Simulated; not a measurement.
The calculation used DFT PBE, scalar-relativistic, plane waves, PAW. Each cell gets a short relaxation within its symmetry: 420 eV, a coarse mesh through Γ, smearing of 0.2 eV, at most 16 steps to 0.08 eV/Å and 0.8 GPa. No spin polarisation. Energies are free energies per atom, good to about 0.1 eV/atom between metallic cells, end volumes are rough, and groups of ends are read at 0.1 Å.

Two unrelaxed guesses for Mg2Cd3S2:

A.

```xyz
7
Lattice="2.9836 1.7226 4.7488 -2.9836 1.7226 4.7488 0.0000 -3.4452 4.7488" Properties=species:S:1:pos:R:3 pbc="T T T"
Mg    0.0000    0.0000    0.0000
Mg    0.0000    0.0000    7.1231
Cd    0.0000   -1.7226    2.3744
Cd    1.4918    0.8613    2.3744
Cd   -1.4918    0.8613    2.3744
S     0.0000    0.0000    3.4210
S     0.0000    0.0000   10.8253
```

B.

```xyz
7
Lattice="4.8427 0.0000 0.0000 -2.4213 4.1939 0.0000 0.0000 0.0000 7.3226" Properties=species:S:1:pos:R:3 pbc="T T T"
Mg    0.0000    2.7959    5.5881
Mg    2.4213    1.3980    5.5881
Cd    0.0000    2.7959    3.4098
Cd    2.4213    1.3980    3.4098
Cd    0.0000    0.0000    2.0995
S     0.0000    2.7959    0.4065
S     2.4213    1.3980    0.4065
```

Task: Which is lower as given, and which after relaxing?

Result: As given, B is lower by 1.08 eV/atom. Relaxed, A is lower by 0.27 eV/atom, so the order turns round. A goes from R-3m at 20.9 Å³/atom to R-3m at 22.3 Å³/atom and gains 1.78 eV/atom. B goes from P6mm at 21.2 Å³/atom to P6mm at 26.6 Å³/atom and gains 0.43 eV/atom. The closest pair in A goes from Cd–S at 2.02 Å to Mg–S at 2.43 Å. The closest pair in B goes from Mg–S at 2.14 Å to Mg–S at 2.38 Å. At the end: counting Cd or Mg atoms around S (for each partner element, those within 1.25 times its shortest distance or 1.15 times the sum of covalent radii, where it is the nearest in units of that sum or under 1.3; a plus sign parts groups by distance over the sum of covalent radii), A has S 1+3 and B has S 2+3. The lowest end among all the guesses of this search lies 0.55 eV/atom under the better of the two.

Time and hardware: of two of the runs behind this (PBE cell relaxation; inputs of 7 atoms), the shorter took 30 s of wall time and the longer 50 s, on one thread of Intel Xeon 6975P-C (Granite Rapids). Launch command: `dft run input.yaml --threads 1 --pin off --max-ram 2560MiB --backend cpu --events-out ev --progress --plain --runs-dir out`. The hosts were shared with other jobs. The program was a development build.
